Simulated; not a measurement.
Molecular dynamics on a 2×2×2 supercell (16 atoms) of ZnSe (rocksalt), relaxed with r2SCAN. Forces come from PBEsol in a plane-wave code: a Langevin thermostat at fixed volume, 200 K, steps of 3 fs. Computed, non-magnetic; the trajectory is short and the cell small, so nothing here is a converged average. The structure comes from a prototype and may be hypothetical.

```yaml
crystal:
  lattice:
    - [0.0, 5.317515581, 5.317515581]
    - [5.317515581, 0.0, 5.317515581]
    - [5.317515581, 5.317515581, 0.0]
  atoms:
    - { symbol: Zn, position: [0.0, 0.0, 0.0] }
    - { symbol: Se, position: [0.25, 0.25, 0.25] }
    - { symbol: Zn, position: [0.0, 0.0, 0.5] }
    - { symbol: Se, position: [0.25, 0.25, 0.75] }
    - { symbol: Zn, position: [0.0, 0.5, 0.0] }
    - { symbol: Se, position: [0.25, 0.75, 0.25] }
    - { symbol: Zn, position: [0.0, 0.5, 0.5] }
    - { symbol: Se, position: [0.25, 0.75, 0.75] }
    - { symbol: Zn, position: [0.5, 0.0, 0.0] }
    - { symbol: Se, position: [0.75, 0.25, 0.25] }
    - { symbol: Zn, position: [0.5, 0.0, 0.5] }
    - { symbol: Se, position: [0.75, 0.25, 0.75] }
    - { symbol: Zn, position: [0.5, 0.5, 0.0] }
    - { symbol: Se, position: [0.75, 0.75, 0.25] }
    - { symbol: Zn, position: [0.5, 0.5, 0.5] }
    - { symbol: Se, position: [0.75, 0.75, 0.75] }
kpoints:
  mp_grid: { grid: [2, 2, 2] }
hamiltonian:
  xc: pbesol
scf:
  occupations: { method: fermi_dirac, width: 0.02 }
md:
  ensemble: nvt_langevin
  temperature: 200
  timestep: 3.0
  n_steps: 30
  initial_velocities: maxwell_boltzmann
  seed: 2978
```

Command: `dft run input.yaml --threads 4 --pin off --max-ram 3686MiB --backend cpu --events-out ev --progress --plain --runs-dir out`.

Q: What wall time did it need on 4 threads of Arm Neoverse N1, on a shared host, and how much host memory at the peak?

A: About 4.1 min, with a peak of 1.4 GiB.

```csv
step,t (fs),T (K),free energy F from step 0 (meV/atom),kinetic energy (meV/atom),largest force (eV/Å)
0,0,188,0.0,24.2,0.00
1,3,175,0.1,22.6,0.05
2,6,176,0.3,22.8,0.09
3,9,175,0.7,22.6,0.13
4,12,171,1.1,22.2,0.17
5,15,182,1.8,23.5,0.21
6,18,166,2.5,21.5,0.26
7,21,166,3.3,21.5,0.30
8,24,136,4.0,17.6,0.35
9,27,134,4.6,17.3,0.38
10,30,157,5.2,20.4,0.42
11,33,158,5.8,20.5,0.46
12,36,142,6.3,18.4,0.50
13,39,139,6.7,18.0,0.53
14,42,141,6.9,18.2,0.55
15,45,155,6.9,20.0,0.57
16,48,149,7.0,19.2,0.60
17,51,153,7.0,19.8,0.64
18,54,158,6.9,20.4,0.66
19,57,141,6.7,18.2,0.67
20,60,165,6.3,21.3,0.68
21,63,150,5.8,19.4,0.69
22,66,155,5.2,20.0,0.69
23,69,153,4.7,19.8,0.69
24,72,160,4.4,20.6,0.70
25,75,156,4.1,20.2,0.71
26,78,159,4.0,20.6,0.71
27,81,154,3.8,19.9,0.71
28,84,158,3.7,20.5,0.69
29,87,158,3.7,20.4,0.67
30,90,162,3.7,21.0,0.65
```

The temperature starts at 188 K, is lowest at step 9 (134 K, 27 fs) and ends at 162 K. By the last step the atoms have moved 0.16 Å in the root mean square, the drift of the whole cell taken out, 0.29 Å at most.

Positions (Å) and forces (eV/Å) at step 30:
```
Zn  -0.120   0.060  -0.064     0.190  -0.124   0.205
Se   2.602   2.386   2.686     0.015   0.178  -0.144
Zn   2.699   2.671   0.049    -0.091   0.177   0.003
Se   5.206   5.303   2.597     0.043   0.279  -0.330
Zn   2.693  -0.073   2.753     0.178  -0.077  -0.322
Se   5.296   2.639   5.197    -0.102   0.061  -0.162
Zn   5.355   2.663   2.625     0.049  -0.115   0.377
Se   7.829   5.425   5.345    -0.128  -0.555   0.177
Zn   0.099   2.582   2.709    -0.232   0.174  -0.062
Se   2.767   5.453   5.206     0.301  -0.342  -0.086
Zn   2.749   5.387   2.512    -0.409  -0.037   0.498
Se   5.396   8.031   5.493    -0.282   0.140  -0.181
Zn   2.643   2.827   5.338     0.156  -0.012  -0.054
Se   5.423   5.209   8.094     0.135  -0.312  -0.123
Zn   5.294   5.306   5.274    -0.168   0.089   0.052
Se   8.012   8.064   7.975     0.345   0.476   0.151
```
